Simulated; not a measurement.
input.yaml

```yaml
crystal:
  lattice:
    - [2.5420818099, 0.0, 0.0]
    - [0.0, 2.5420818099, 0.0]
    - [0.0, 0.0, 2.5420818099]
  atoms:
    - { symbol: Zn, position: [0.0, 0.0, 0.0] }
hamiltonian:
  xc: lda
  pseudopotentials:
    kind: paw
    paw:
      Zn: "pseudopotentials/Zn.paw"
basis:
  ecutwfc: 420
  fft_grid_basis: typed
kpoints:
  mp_grid: { grid: [12, 12, 12], shift: [0, 0, 0] }
magnetization:
  spin_polarized: false
scf:
  occupations: { method: fermi_dirac, width: 0.1 }
relax:
  max_steps: 60
  f_tol: 0.01
  cell: {}
output:
  write_density: true
  write_potential: true
  elf: true
  volumetric_format: npy
```

and its output:

```
Warning: the record states the generating functional pbe (its physics header spells it `PBE`), which answers neither for hamiltonian.xc's functional nor for the lda family's — results may be inconsistent (PPs are generated against a specific XC)
Engine: dft, x86_64-unknown-linux-gnu
Pseudopotentials: kind: paw
Pseudopotential: Zn, paw, valence charge 12, recommended cutoff 420 eV (normal) 
Functional definition: SPW92
  exchange = slater_x
  correlation = pw_c
Crystal: 1 atoms, lattice volume = 16.427 Å³
Basis set: ecut = 420 eV, 341 PW (Γ)
Bands: 10, of which v1, the nominal top of the filled ones, is band 6 counted from 1 (5 counted from 0)
Symmetry: 48 space group operations
Space group: Pm-3m (ITA 221), of the structure as read, at distance tolerance 2.5e-5 Å
k-points: 84 of 1728
Non-local potential: Zn, projectors of the file, l = 0: 2, l = 1: 2, l = 2: 3, l = 3: 1
PAW form: soft (Blöchl's): semilocal exchange-correlation on the pseudo side does not see the compensation charge
PAW frozen core: Zn, regenerated for the run's functional, and the local potential with it (the file was generated under x = pbe(κ = 0.804, μ = 0.2195149727645171), c = pbe(β = 0.06672455060314922))
PAW one-centre angular grid: Zn, 590 points (default); XC on 64 Gauss nodes
Initial density: superposition of atomic densities (neutral atoms: chi_scale 0, normalization atom), corrected by the library's trained network
Initial wavefunctions: pseudopotential atomic-orbital guess
Functional: x = slater, c = lda
SCF iter   1: F=—  HF=-3245.964616 eV  |F-HF|=—  |Δ(HF+E_count)|=         —  Δρ=3.10e-3  dr2=1.52e-3  ethr=1.77e-3  ⟨swp⟩=5.0  Hψ=5423  notcnv=0
SCF iter   2: F=—  HF=-3245.963970 eV  |F-HF|=—  |Δ(HF+E_count)|=   6.46e-4  Δρ=2.84e-3  dr2=6.79e-4  ethr=1.26e-5  ⟨swp⟩=1.7  Hψ=1675  notcnv=0
SCF iter   3: F=—  HF=-3245.963937 eV  |F-HF|=—  |Δ(HF+E_count)|=   3.30e-5  Δρ=1.26e-3  dr2=2.16e-4  ethr=5.66e-6  ⟨swp⟩=2.0  Hψ=1267  notcnv=0
SCF iter   4: F=—  HF=-3245.963812 eV  |F-HF|=—  |Δ(HF+E_count)|=   1.25e-4  Δρ=1.70e-4  dr2=5.70e-6  ethr=1.80e-6  ⟨swp⟩=2.0  Hψ=1268  notcnv=0
SCF iter   5: F=—  HF=-3245.963812 eV  |F-HF|=—  |Δ(HF+E_count)|=   3.86e-7  Δρ=7.21e-5  dr2=4.45e-7  ethr=4.75e-8  ⟨swp⟩=2.2  Hψ=1262  notcnv=0
SCF iter   6: F=-3245.963811 eV  HF=-3245.963811 eV  |F-HF|=1.26e-8  |Δ(HF+E_count)|=   1.44e-7  Δρ=1.01e-5  dr2=9.74e-9  ethr=8.33e-10  ⟨swp⟩=7.7  Hψ=4400  notcnv=0
SCF 1 converged in 6 iterations: F = -3245.963811 eV  dr2 = 9.74e-9
relax step   1: F+E_penalty+E_count = -3245.96381141 eV  Δ(F+E_penalty+E_count) = +0.000e0 eV  max|allowed force component| = 0.000e0 eV/Å  Δτ_max = 0.0000 Å  P = -1.520 GPa  Ω = 16.427 Å³  (6 SCF iters, dr2 threshold 1.00e-7 eV, accepted)
Crystal: 1 atoms, lattice volume = 16.225 Å³
...
SCF iter   2: F=—  HF=-3245.965592 eV  |F-HF|=—  |Δ(HF+E_count)|=   1.40e-6  Δρ=2.31e-5  dr2=4.59e-8  ethr=3.91e-10  ⟨swp⟩=2.4  Hψ=1424  notcnv=0
SCF iter   3: F=—  HF=-3245.965592 eV  |F-HF|=—  |Δ(HF+E_count)|=   1.08e-8  Δρ=9.79e-6  dr2=6.18e-9  ethr=3.83e-10  ⟨swp⟩=2.0  Hψ=1251  notcnv=0
SCF iter   4: F=—  HF=-3245.965592 eV  |F-HF|=—  |Δ(HF+E_count)|=   3.55e-9  Δρ=2.70e-6  dr2=2.78e-10  ethr=5.15e-11  ⟨swp⟩=2.0  Hψ=1295  notcnv=0
SCF iter   5: F=—  HF=-3245.965592 eV  |F-HF|=—  |Δ(HF+E_count)|=   1.07e-9  Δρ=2.52e-7  dr2=4.91e-12  ethr=1.00e-12  ⟨swp⟩=4.1  Hψ=3954  notcnv=0
SCF iter   6: F=-3245.965592 eV  HF=-3245.965592 eV  |F-HF|=9.09e-13  |Δ(HF+E_count)|=    0.00e0  Δρ=1.08e-8  dr2=7.77e-15  ethr=1.00e-12  ⟨swp⟩=4.8  Hψ=2971  notcnv=0
SCF 4 converged in 6 iterations: F = -3245.965592 eV  dr2 = 7.77e-15
relax step   4: F+E_penalty+E_count = -3245.96559185 eV  Δ(F+E_penalty+E_count) = +1.233e-4 eV  max|allowed force component| = 0.000e0 eV/Å  Δτ_max = 0.0000 Å  P = +0.039 GPa  Ω = 16.052 Å³  stress off target by 3.89e-2 GPa  SCF on the basis re-selected at this cell (its energy is not comparable with the rows above)  (6 SCF iters)
basis re-selected at this cell: Δ(F+E_penalty+E_count) = +1.233e-4 eV, ΔP = +0.002 GPa vs the last step (what re-selecting the basis moved, of the pressure what is left beyond the Pulay correction that the steps carried, after the strain that the cell walked since its last selection, with what the two solves' SCF thresholds leave and, on support functions, any second-order correction that the steps lacked; it is no measure of the basis error at this ecutwfc). This SCF's stress stands 3.89e-2 GPa from its target on what of the cell is left free (relax.cell.stress_tol is 5.00e-2 GPa) and its largest allowed force component is 0.00e0 eV/Å (relax.f_tol is 1.00e-2 eV/Å): within both
SCF converged after 6 iterations
Free energy (F): -3245.965592 eV
Harris-Foulkes:  -3245.965592 eV  (|F-HF|=9.09e-13)
Internal energy: -3245.954091 eV  (E = F + TS)
E sigma→0 (E₀):  -3245.959842 eV
Entropy (-TS):   -0.011500 eV (-11.500 meV/atom)
Fermi energy:    9.632256 eV
--- Per-component energies (eV) ---
  E_band       = 33.291822
  E_kinetic    = 131.889604
  E_local      = -1609.264747  (includes V_loc(G=0)·N_el)
  E_nonlocal   = 612.658983
  E_hartree    = 671.805342
  E_xc         = -136.274216
  E_vxc        = -54.338532  (∫ρ·V_xc dr)
  E_paw        = -1752.208383  (= ΣΔE_a)
  E_vpaw       = -391.263787  (= ΣTr[D̂ρ^β])
  E_aug_tail   = -0.000381  (compensation charges beyond the density's cutoff)
  E_ewald      = -1166.117435
  E_core_change = 1.557141  (= ΣΔE_core)
  E_smearing   = -0.011500  (= −TS)
  E_closure    = 0.000000  (closes the sum)
  Σ components = -3245.965592   (vs F -3245.965592, Δ=0.00e0)
--- Forces (eV/Å), atoms counted from 1 ---
  atom   1  Zn    -0.00000000    -0.00000000     0.00000000
  max |Σ_I F_I| component: 4.60e-31 eV/Å
--- Stress (GPa, compression-positive) ---
        0.038878      -0.000000      -0.000000
       -0.000000       0.038878      -0.000000
       -0.000000      -0.000000       0.038878
  P = ⅓ Tr σ = 0.0389 GPa (0.389 kbar)
--- Band table (eV; the first three rows and the last of 84) ---
  k-point 0: bands = ["-0.1815", "1.3197", "1.3197", "2.7763", "2.7763", "2.7763", "22.7706", "22.7706", "22.7706", "25.8523"]
  k-point 1: bands = ["-0.0149", "1.3302", "1.3720", "2.7465", "2.7465", "2.7788", "20.5231", "22.9697", "22.9697", "25.9640"]
  k-point 2: bands = ["0.4482", "1.3590", "1.5555", "2.6661", "2.6661", "2.7856", "17.3242", "23.5548", "23.5548", "26.3013"]
  k-point 83: bands = ["1.6406", "1.6406", "1.6406", "3.1293", "3.1293", "15.5507", "15.5507", "15.5507", "20.9095", "20.9651"]
--- Relaxed structure (3 steps of the walk, 3 accepted, 1 SCFs on fresh bases) ---
  F+E_penalty+E_count = -3245.96559185 eV   max|allowed force component| = 0.000e0 eV/Å   (the final SCF, on the basis selected at the relaxed cell)
  cell:  # Å, volume = 16.0524 Å³
    - [2.5225912199148848, -2.311115933264683e-33, 1.925929944387236e-34]
    - [-2.311115933264683e-33, 2.5225912199148848, -2.054325274013051e-33]
    - [6.419766481290785e-35, -2.054325274013051e-33, 2.5225912199148848]
  atoms:
    - { symbol: Zn, position: [0.0, 0.0, 0.0] }
```

Run time: the run behind this took 2.6 s of wall time on 2 threads of Intel Xeon Platinum 8375C (Ice Lake). The host was shared, and the program was a development build.
